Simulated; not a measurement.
Computed with DFT PBE, scalar-relativistic, plane waves, PAW. All cells share a 420 eV cutoff and Γ-centred k meshes spaced about 0.3 Å⁻¹ or finer (0.25 for metals, 2π included). No spin polarisation in the final relaxations.

All energies are static (0 K, no zero-point motion). All come from trial cells, and lower structures may exist.

Question: Which of these relaxed structures of SnW₆ is the lowest in energy?
A.

```cif
data_structure
_symmetry_space_group_name_H-M 'I4/mcm'
_symmetry_Int_Tables_number 140
_cell_length_a 10.0164
_cell_length_b 10.0164
_cell_length_c 4.9411
_cell_angle_alpha 90.000
_cell_angle_beta 90.000
_cell_angle_gamma 90.000
_cell_volume 495.73
loop_
_atom_site_label
_atom_site_type_symbol
_atom_site_symmetry_multiplicity
_atom_site_Wyckoff_symbol
_atom_site_fract_x
_atom_site_fract_y
_atom_site_fract_z
_atom_site_occupancy
Sn1 Sn 4 a 0.00000 0.00000 0.75000 1
W1 W 8 h 0.10355 0.39645 0.00000 1
W2 W 16 k 0.09962 0.22875 0.50000 1
```

B.

```cif
data_structure
_symmetry_space_group_name_H-M 'P4/nmm:1'
_symmetry_Int_Tables_number 129
_cell_length_a 3.1921
_cell_length_b 3.1921
_cell_length_c 24.0905
_cell_angle_alpha 90.000
_cell_angle_beta 90.000
_cell_angle_gamma 90.000
_cell_volume 245.47
loop_
_atom_site_label
_atom_site_type_symbol
_atom_site_symmetry_multiplicity
_atom_site_Wyckoff_symbol
_atom_site_fract_x
_atom_site_fract_y
_atom_site_fract_z
_atom_site_occupancy
Sn1 Sn 2 c 0.00000 0.50000 0.94089 1
W1 W 2 c 0.00000 0.50000 0.14160 1
W2 W 2 c 0.50000 0.00000 0.20278 1
W3 W 2 c 0.50000 0.00000 0.33486 1
W4 W 2 c 0.00000 0.50000 0.40105 1
W5 W 2 c 0.00000 0.50000 0.53290 1
W6 W 2 c 0.50000 0.00000 0.73017 1
```

C.

```cif
data_structure
_symmetry_space_group_name_H-M 'R-3:H'
_symmetry_Int_Tables_number 148
_cell_length_a 12.0225
_cell_length_b 12.0225
_cell_length_c 2.8137
_cell_angle_alpha 90.000
_cell_angle_beta 90.000
_cell_angle_gamma 120.000
_cell_volume 352.21
loop_
_atom_site_label
_atom_site_type_symbol
_atom_site_symmetry_multiplicity
_atom_site_Wyckoff_symbol
_atom_site_fract_x
_atom_site_fract_y
_atom_site_fract_z
_atom_site_occupancy
Sn1 Sn 3 a 0.00000 0.00000 0.00000 1
W1 W 18 f 0.61752 0.52724 0.67038 1
```

Answer: B. It has Sn and W ordered on bcc sites, space group P4/nmm (No. 129); the next, C, with Sn and W ordered on bcc sites, space group R-3 (No. 148), lies 185 meV/atom higher. Counting all near atoms (those within 1.25 times the shortest distance at each site; a plus sign parts nearer from farther groups; a slash parts the counts of unlike sites), the lowest has Sn 13, W 4+9/8+5/8+6 and the next has Sn 8+6, W 8+6. Even the lowest lies +0.12 eV/atom against the elements.

Spin–orbit coupling, which can matter for W, is left out. Cells relaxed within their symmetry can be saddle points. Some structure types and database cells were kept out of the candidates from the start, so a known form may be missing.

Time and hardware: 6 of the runs behind this (PBE cell relaxation; inputs of 7 to 14 atoms) took 1.7 to 15 min of wall time each (median 6.2 min), on one thread of Arm Neoverse V1. Launch command: `dft run input.yaml --threads 1 --pin off --max-ram 2560MiB --backend cpu --events-out ev --progress --plain --runs-dir out`. The hosts were shared, and the program was a development build.
